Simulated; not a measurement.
Trial structures of Mg₂TiO₃: starts and ends

Level of theory: DFT PBE, scalar-relativistic, plane waves, PAW. All cells share a 420 eV cutoff and Γ-centred k meshes spaced at most about 0.3 Å⁻¹ (about 0.25 or finer for metals, 2π included). Collinear spin in cells that started with moments and kept them past the coarse steps, no spin elsewhere.

Each guess was relaxed in cell and atoms at zero pressure, within the symmetry of its start. Temperature and zero-point effects are left out. Coordination counts O atoms around Mg and Ti (those within 1.25 times the shortest such distance or 1.15 times the sum of covalent radii; the shortest distance is added where it is long for a bond).

```
guess      made from  start group  V start (Å³/atom)  end group  V end (Å³/atom)  coordination at the end  gap on mesh (eV)  largest moment (μB)  E over the lowest end (meV/atom)
    1  Ti2CuSb3 type        P-4m2               11.5      P-4m2             12.9               Mg 5, Ti 4                 0                  0.8                                 0
    2  Ho2AlFe3 type         R-3m               13.1       R-3m             11.8               Mg 3, Ti 6                 0                    -                               278
    3    random cell       P6/mmm               15.2     P6/mmm             27.3               Mg 2, Ti 2                 0                  0.8                              1084
    4   LaB2Ru3 type       P6/mmm               11.9          ?                ?                        ?                 ?                    ?                                 ?
```

Guess 4 as it starts:

Space group P6/mmm (No. 191). a = 5.332 Å, b = 5.332 Å, c = 2.888 Å, α = 90.00°, β = 90.00°, γ = 120.00°
```
atom  site  symmetry       x       y       z
  Mg    2c      -6m2  0.6667  0.3333  0.0000
  Ti    1a     6/mmm  0.0000  0.0000  0.0000
   O    3g       mmm  0.5000  0.0000  0.5000
```

Problem. Predict the end of this guess and its energy over the lowest end.

Solution. It ends in space group P6/mmm (No. 191), with a = 5.381 Å, c = 2.700 Å, 11.3 Å³/atom and no gap, with moments up to 0.9 μB. It lies 0.78 eV/atom over the lowest end, above guess 2 and below guess 3. Counting O atoms around Mg and Ti, this end has Mg 6, Ti 12 from 3.0 Å and the lowest (guess 1) has Mg 5, Ti 4.

```
Mg Ti O
1.0
     5.38057    0.00000    0.00000
    -2.69028    4.65971    0.00000
     0.00000    0.00000    2.69972
Mg Ti O
2 1 3
Direct
  0.66667 0.33333 0.00000
  0.33333 0.66667 0.00000
  0.00000 0.00000 0.00000
  0.50000 0.00000 0.50000
  0.00000 0.50000 0.50000
  0.50000 0.50000 0.50000
```

Energies over the elements count from the elements' standard structures at the same level (O₂ as a molecule), with no fitted energy shifts.

Problem. Is the lowest end bound against the elements?

Solution. Yes: its formation energy is −2.28 eV/atom. Whether it is stable depends on the other phases of the system, which aren't compared here.

No dispersion correction is applied, so the spacing and binding between layers, chains or molecules are poorly described (P6/mmm at 27.3 Å³/atom), and this can change margins and order among such cells. In such compounds of Ti a zero gap at this level may well be an artefact, since no Hubbard U is applied. Another magnetic order may lie lower. Cells relaxed within their symmetry can be saddle points. A lower structure may well exist outside this small set. Some types were kept out of the candidates beforehand, so the set may lack a known form.

Run times: 4 of the runs behind this (PBE cell relaxation; inputs of 6 atoms) took 38 s to 2.8 min of wall time each, on one thread of Intel Xeon 6975P-C (Granite Rapids). Launch command: `dft run input.yaml --threads 1 --pin off --max-ram 2560MiB --backend cpu --events-out ev --progress --plain --runs-dir out`. The hosts were shared with other jobs. The program was a development build.
